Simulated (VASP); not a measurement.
# Settings for Au: relaxation of the cell

Au, Fm-3m (no. 225), 1 atom in the cell. PBE with D3(BJ); PAW potentials Au (PBE set). VASP 6.6.1. The cell is changed on purpose: volume scaled by 1.06.

Wanted: cell volume within 0.2 %; lattice lengths within 0.1 %; shortest distances from each atom, periodic images included within 0.005 Å.

What the run is for: cell.

Caution: several EDIFFG values stop at the same step here, so the series hardly tests them.

The series start from Plane-wave cutoff (eV): 340; Smearing width (eV): 0.1; k-point mesh: 12 × 12 × 12; Relaxation passes: 2; Ionic threshold (EDIFFG): -0.005; Precision mode (PREC): Accurate; Relaxation algorithm: IBRION=2 POTIM=0.5; Electronic threshold (eV): 1e-6. Each series keeps the choices made before it, and each single choice may use up half of a tolerance. Times cover all steps of a run.

## Plane-wave cutoff (eV)

| Plane-wave cutoff (eV) | Cell volume (Å³) | Lattice lengths, largest deviation against the largest value | Shortest distances from each atom, periodic images included, largest deviation (Å) | Time (s) |
|---|---|---|---|---|
| 230 | 16.88 | 0.73 % | 0.0211 | 53 |
| 260 | 17.25 | 0.0076 % | 0.0002 | 71 |
| 300 | 17.16 | 0.17 % | 0.0050 | 84 |
| 340 | 17.16 | 0.19 % | 0.0054 | 102 |
| 400 | 17.24 | 0.023 % | 0.0007 | 83 |
| 480 | 17.24 | 0.018 % | 0.0005 | 108 |
| 600 | 17.25 | 0.014 % | 0.0004 | 118 |
| 650 (reference) | 17.25 | 0 % | 0.0000 | 118 |

Chosen: 400, the loosest value from which every tighter one stays within half of the tolerance.

## Smearing width (eV)

| Smearing width (eV) | Cell volume (Å³) | Lattice lengths, largest deviation against the largest value | Shortest distances from each atom, periodic images included, largest deviation (Å) | Time (s) |
|---|---|---|---|---|
| 0.4 | 17.24 | 0.012 % | 0.0003 | 96 |
| 0.3 | 17.24 | 0.0097 % | 0.0003 | 100 |
| 0.2 | 17.24 | 0.0086 % | 0.0003 | 91 |
| 0.15 | 17.24 | 0.0076 % | 0.0002 | 84 |
| 0.1 | 17.24 | 0.0062 % | 0.0002 | 83 |
| 0.05 (reference) | 17.24 | 0 % | 0.0000 | 94 |

Chosen: 0.4.

These runs use the 12 × 12 × 12 mesh, and narrower widths need denser meshes.

## k-point mesh

| k-point mesh | Cell volume (Å³) | Lattice lengths, largest deviation against the largest value | Shortest distances from each atom, periodic images included, largest deviation (Å) | Time (s) |
|---|---|---|---|---|
| 5 × 5 × 5 | 17.18 | 0.08 % | 0.0023 | 37 |
| 6 × 6 × 6 | 17.36 | 0.27 % | 0.0079 | 36 |
| 8 × 8 × 8 | 17.33 | 0.22 % | 0.0063 | 56 |
| 10 × 10 × 10 | 17.28 | 0.12 % | 0.0035 | 80 |
| 12 × 12 × 12 | 17.24 | 0.042 % | 0.0012 | 96 |
| 15 × 15 × 15 (reference) | 17.22 | 0 % | 0.0000 | 134 |

Chosen: 15 × 15 × 15; the next looser run is off by more than half of the tolerance, so convergence isn't shown beyond this value.

## Relaxation passes

| Relaxation passes | Cell volume (Å³) | Lattice lengths, largest deviation against the largest value | Shortest distances from each atom, periodic images included, largest deviation (Å) | Time (s) |
|---|---|---|---|---|
| 1 | 17.22 | 0 % | 0.0000 | 87 |
| 2 | 17.22 | 0 % | 0.0000 | 134 |
| 3 (reference) | 17.22 | 0 % | 0.0000 | 183 |

Chosen: 1.

## Ionic threshold (EDIFFG)

| Ionic threshold (EDIFFG) | Cell volume (Å³) | Lattice lengths, largest deviation against the largest value | Shortest distances from each atom, periodic images included, largest deviation (Å) | Time (s) |
|---|---|---|---|---|
| -0.05 | 17.23 | 0.013 % | 0.0004 | 92 |
| -0.02 | 17.23 | 0.013 % | 0.0004 | 97 |
| -0.01 | 17.23 | 0.013 % | 0.0004 | 93 |
| -0.005 | 17.22 | 0.011 % | 0.0003 | 87 |
| -0.002 (reference) | 17.23 | 0 % | 0.0000 | 104 |

Chosen: -0.05.

The chosen run and the next tighter one took the same steps, so the threshold itself isn't tested here.

## Precision mode (PREC)

| Precision mode (PREC) | Cell volume (Å³) | Lattice lengths, largest deviation against the largest value | Shortest distances from each atom, periodic images included, largest deviation (Å) | Time (s) |
|---|---|---|---|---|
| Normal | 17.23 | 0.0014 % | 0.0000 | 47 |
| Accurate (reference) | 17.23 | 0 % | 0.0000 | 92 |

Chosen: Normal.

## Relaxation algorithm

| Relaxation algorithm | Cell volume (Å³) | Lattice lengths, largest deviation against the largest value | Shortest distances from each atom, periodic images included, largest deviation (Å) | Time (s) |
|---|---|---|---|---|
| IBRION=2 POTIM=0.5 | 17.23 | 0 % | 0.0000 | 47 |
| IBRION=2 POTIM=0.2 | 17.25 | 0.036 % | 0.0010 | 42 |
| IBRION=1 POTIM=0.5 | 17.23 | 0.0055 % | 0.0002 | 60 |
| IBRION=1 POTIM=0.2 | 17.25 | 0.036 % | 0.0010 | 42 |

Chosen: IBRION=2 POTIM=0.5; no other choice that stays within half of the tolerance saves 30 % of the time.

## Electronic threshold (eV)

| Electronic threshold (eV) | Cell volume (Å³) | Lattice lengths, largest deviation against the largest value | Shortest distances from each atom, periodic images included, largest deviation (Å) | Time (s) |
|---|---|---|---|---|
| 0.0001 | 17.24 | 0.0045 % | 0.0001 | 34 |
| 1e-5 | 17.24 | 0.0038 % | 0.0001 | 40 |
| 1e-6 | 17.23 | 0 % | 0.0000 | 47 |
| 1e-7 (reference) | 17.23 | 0 % | 0.0000 | 48 |

Chosen: 0.0001.

## All choices together

| Input | Cell volume (Å³) | Lattice lengths, largest deviation against the largest value | Shortest distances from each atom, periodic images included, largest deviation (Å) | Time (s) |
|---|---|---|---|---|
| the program's defaults (naive) | 17.01 | 0.44 % | 0.0127 | 13 |
| chosen settings | 17.24 | 0.0031 % | 0.0001 | 34 |
| reference settings throughout | 17.24 | 0 % | 0.0000 | 280 |

The chosen settings stay within the tolerance of the reference run, but the reference itself isn't shown to be converged in: k-point mesh.

Values of the reference run: Lattice lengths: 2.899, 2.899, 2.899 Å; Shortest distances from each atom, periodic images included: 2.899, 2.899, 2.899, 2.899 Å.

## The input

INCAR.step1:
```
ALGO = Normal ; EDIFF = 1E-4
EDIFFG = -0.05 ; ENCUT = 400
GGA = PE ; GGA_COMPAT = False
IBRION = 2 ; ISIF = 3
ISMEAR = 2 ; IVDW = 12
LASPH = True ; LCHARG = False
LREAL = False ; LWAVE = False
NELM = 120 ; NELMIN = 4
NSW = 80 ; POTIM = 0.5
PREC = Normal ; SIGMA = 0.4
```

INCAR.step2, as INCAR.step1 but for:
```
- EDIFFG = -0.05
- IBRION = 2
- ISIF = 3
- NELMIN = 4
- NSW = 80
- POTIM = 0.5
+ ISIF = 2
```

KPOINTS:
```
Automatic mesh
0
Gamma
  15 15 15
  0 0 0
```

POSCAR.step1:
```
Au
1.0
    0.0000000000      2.0749120936      2.0749120936
    2.0749120936      0.0000000000      2.0749120936
    2.0749120936      2.0749120936      0.0000000000
Au
1
Direct
    0.0000000000      0.0000000000      0.0000000000
```

Commands (each step's output is kept before the next begins):
```
cat potpaw_PBE.64/Au/POTCAR > POTCAR
cp INCAR.step1 INCAR
cp POSCAR.step1 POSCAR
mpirun -np 1 vasp_std > vasp.out
cp CONTCAR POSCAR
cp INCAR.step2 INCAR
mpirun -np 1 vasp_std > vasp.out
```

The chosen input took VASP 6.6.1 34 s on 1 core (AMD EPYC 7571), a shared host.

## An input that fails: cutoff far too low, on coarse grids (PREC = Low)

VASP's message: Orbital orthonormalization failed in the inversion of matrix LAPACK: Routine ZPOTRF failed! kpoint: 1 spin: 1 Possible solutions for this issue are: - Please check whether the atoms are too close to each other. - Decreasing POTIM might help during relaxations or MDs. - Deleting CHGCAR or WAVECAR if incompatible with the structure. - Try calculating without symmetrizing (ISYM = 0 or ISYM = -1). ….

Changes against the starting input:
```
(all steps)
- PREC = Accurate
- NELM = 120
- ENCUT = 340
+ PREC = Low
+ NELM = 52
+ ENCUT = 160
```
